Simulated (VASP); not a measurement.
Write the native input for VASP 6.6.1 that does the following.

| Quantity | Value |
| --- | --- |
| Task | electric field gradients |
| Functional | PBE |
| Potentials or basis | VASP PAW PBE potentials, release 64 (C) |
| Cutoff | 520 eV |
| k mesh | 15 × 15 × 15 |
| Occupations | fermi-dirac, width 0.03 eV |
| Spin | no spin polarisation |
| Dipole correction | no |
| Further INCAR settings | ALGO = Normal; EDIFF = 1e-08; NBANDS = 8 |

The structure of C lies in POSCAR:

```
C
1.0
    1.7636463210      0.0000000000      0.0000000000
    0.0000000000      1.7636463210      0.0000000000
    0.0000000000      0.0000000000      1.7636463210
C
1
Direct
    0.0000000000      0.0000000000      0.0000000000
```

This isn't the form of C at room conditions, which is graphite.

The cell isn't the ideal one: volume scaled by 0.98, PAW files.

The input as run:

INCAR

```
SYSTEM = C
ALGO     = Normal         ! electronic algorithm
EDIFF    = 1E-8           ! SCF threshold, eV
ENCUT    = 520            ! plane-wave cutoff, eV
GGA      = PE             ! functional
ISIF     = 2              ! what is computed and relaxed
ISMEAR   = -1             ! smearing method
LASPH    = .True.         ! aspherical terms in the spheres
LCHARG   = .False.        ! write CHGCAR
LEFG     = .True.       
LREAL    = .False.        ! projectors in reciprocal space
LWAVE    = .False.        ! write WAVECAR
NBANDS   = 8              ! bands
NELM     = 100            ! most SCF steps
PREC     = Accurate       ! precision mode
SIGMA    = 0.03           ! smearing width, eV
```

KPOINTS

```
k-points
0
Gamma
  15 15 15
  0 0 0
```

Potentials or basis: VASP PAW PBE potentials, release 64 (C).

Run with:

```bash
$ cat potpaw_PBE.64/C/POTCAR > POTCAR
$ mpirun -np 1 vasp_std > vasp.out
```

It gave:

```json
{
 "Pressure": "6.5 GPa",
 "Band gap on the k mesh": "none (metal or under the smearing width)"
}
```

It took 1.8 s on 1 thread of Intel(R) Xeon(R) 6975P-C (Granite Rapids), with other jobs on the host, peak memory 0.1 GiB.
